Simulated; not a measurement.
# Energy ranking of Sc4S3 structures

Theory: DFT PBE, scalar-relativistic, plane waves, PAW. Settings: cutoff 420 eV, Γ-centred meshes spaced at most about 0.3 Å⁻¹, and about 0.25 Å⁻¹ or finer for metals (2π included), Gaussian smearing. Spin is collinear in cells that carry moments; the others ran without spin or lost their moments.

The zero of energy is the elements' standard structures at the same level; no fitted shifts are applied.

These are static total energies at zero pressure. The comparison covers the computed candidates alone. The k mesh leaves some 4 meV/atom of noise in the energy of each metallic cell. The reference form of S is held partly by dispersion forces, which this level lacks. Another magnetic order may lie lower.

Invented guesses were relaxed alike, and ends that match in structure, energy and magnetic state were merged. ΔE counts from the first row. Coordination counts S atoms around Sc (those within 1.25 times the shortest such distance or 1.15 times the sum of covalent radii, 1.27 where that leaves under three; a slash parts the counts of unlike sites). The ends were matched against large subsets of the Crystallography Open Database and the Materials Project, so a missing match doesn't prove that a structure is unreported.

```tsv
#	reached from	type and space group	atoms	Å³/atom	coordination	ΔE (meV/atom)	gap on mesh (eV)	moments	in databases
1	a cell proposed by chemical analogy	R-3m (No. 166)	7	19.1	Sc 3/6	0	0.00	none	no match
2	Hf4N3 type (I4/mmm)	I4/mmm (No. 139)	7	19.4	Sc 4/5	29	0.00	none	no match
3	a cell proposed by chemical analogy	Pm-3m (No. 221)	7	19.4	Sc 4/6	48	0.00	none	no match
4	random cell	P-6m2 (No. 187)	7	19.5	Sc 3/6	59	0.00	none	no match
5	a cell proposed by chemical analogy	P-3m1 (No. 164)	7	19.2	Sc 3/6	61	0.00	none	no match
6	Nb3S4 type (P-3m1)	P-3m1 (No. 164)	7	19.3	Sc 3/6	79	0.00	parallel, 0.2 μB	no match
```

The lowest: Space group R-3m (No. 166), trigonal, a = 3.623 Å, c = 35.275 Å. Sc on its first site is surrounded by 3 S at 2.57 Å; Sc on its second site has 6 S at 2.57–2.63 Å; around S on a site of symmetry 3m lie 6 Sc at 2.57 Å; S on a site of symmetry -3m is surrounded by 6 Sc at 2.63 Å. Its energy over the elements is −1.62 eV/atom. Whether it is stable depends on the other phases of the system, which aren't compared here. An observed structure of this formula, if there is one, may be missing.

```cif
data_structure
_symmetry_space_group_name_H-M 'R-3m:H'
_symmetry_Int_Tables_number 166
_cell_length_a 3.6225
_cell_length_b 3.6225
_cell_length_c 35.2747
_cell_angle_alpha 90.000
_cell_angle_beta 90.000
_cell_angle_gamma 120.000
_cell_volume 400.88
loop_
_atom_site_label
_atom_site_type_symbol
_atom_site_symmetry_multiplicity
_atom_site_Wyckoff_symbol
_atom_site_fract_x
_atom_site_fract_y
_atom_site_fract_z
_atom_site_occupancy
Sc1 Sc 6 c 0.33333 0.66667 0.79645 1
Sc2 Sc 6 c 0.00000 0.00000 0.71193 1
S1 S 6 c 0.66667 0.33333 0.75405 1
S2 S 3 a 0.00000 0.00000 0.00000 1
```

The second: Space group I4/mmm (No. 139), tetragonal, a = 5.137 Å, c = 10.316 Å. Sc on a site of symmetry 4mm has 5 S at 2.49–2.57 Å; Sc on a site of symmetry mmm has 4 S at 2.57–2.58 Å; around S on a site of symmetry -4m2 lie 6 Sc at 2.57–2.58 Å; around S on a site of symmetry 4/mmm lie 6 Sc at 2.49–2.57 Å. Counting S atoms around Sc, the first has Sc 3/6 and the second has Sc 4/5. Cells relaxed within their symmetry can be saddle points. Some types were kept out of the candidates beforehand, so the set may lack a known form.
